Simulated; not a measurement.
An ordered 8-atom cell of Al₄SbP₃ on the zincblende lattice (P-4m2), relaxed with r2SCAN. The symmetry is P-4m2 (No. 115, tetragonal); conventional cell a = 3.997 Å, c = 11.283 Å, 22.53 Å³ an atom. Around P lie 4 Al at 2.40 Å; around Al lie 4 P at 2.40 Å; around Al lie 2 P at 2.40 Å and 2 Sb at 2.60 Å; around Sb lie 4 Al at 2.60 Å.

```
P Al Sb
1.0
     3.99700    0.00000    0.00000
     0.00000    3.99700    0.00000
     0.00000    0.00000   11.28279
P Al Sb
3 4 1
Direct
  0.00000 0.00000 0.23502
  0.50000 0.50000 0.00000
  0.00000 0.00000 0.76498
  0.00000 0.50000 0.11737
  0.50000 0.00000 0.88263
  0.00000 0.50000 0.64704
  0.50000 0.00000 0.35296
  0.50000 0.50000 0.50000
```

The questions ask for values computed with a plane-wave code on this geometry. Note: simulated data, non-magnetic, for a generated structure that need not be the stable one.

Q: Is there a gap with PBE, and of what kind?

A: With PBE the valence top lies at X and the conduction bottom at M, 0.72 eV higher; the smallest vertical gap, at Γ, is 0.90 eV.

Q: How does the gap change from PBE to PBE+SOC (6×6×2)?

A: The PBE+SOC gap is indirect, 0.67 eV (Γ to M), below the direct gap of 0.75 eV at Γ. The gap differs by -0.05 eV from PBE's.

Q: Estimate the gap with r2SCAN on 6×6×2.

A: The r2SCAN gap is indirect, 0.98 eV (X to M), below the direct gap of 1.19 eV at Γ. The gap differs by +0.26 eV from PBE's.

Q: Estimate the gap with HSE06 on 4×4×2.

A: HSE06 gives an indirect gap of 1.30 eV, from X to M; the least direct gap is 1.51 eV at Γ. The gap differs by +0.58 eV from PBE's.

Q: How does the gap change from PBE to PBE0 (4×4×2)?

A: PBE0 gives an indirect gap of 1.96 eV, from X to M; the least direct gap is 2.19 eV at Γ. The gap differs by +1.24 eV from PBE's.

Only the levels marked +SOC include spin-orbit coupling.

The meshes of the hybrids are coarse, so their gaps aren't converged to the digits shown.

Run times: 7 timed runs behind this (inputs of 8 atoms) needed 7.3 to 71 s of wall time each (median 22 s), on 4 threads of Arm Neoverse V1. For example: r2SCAN single point, 7.3 s; PBE band structure, 9.1 s; PBE relaxation, 17 s; r2SCAN relaxation, 22 s; HSE06 single point, 71 s; PBE0 single point, 71 s. Launch command: `dft run input.yaml --threads 4 --pin off --max-ram 6451MiB --backend cpu --events-out ev --progress --plain --runs-dir out`. This isn't a like-for-like benchmark. The hosts were shared, so the times are rough. The program was a development build.
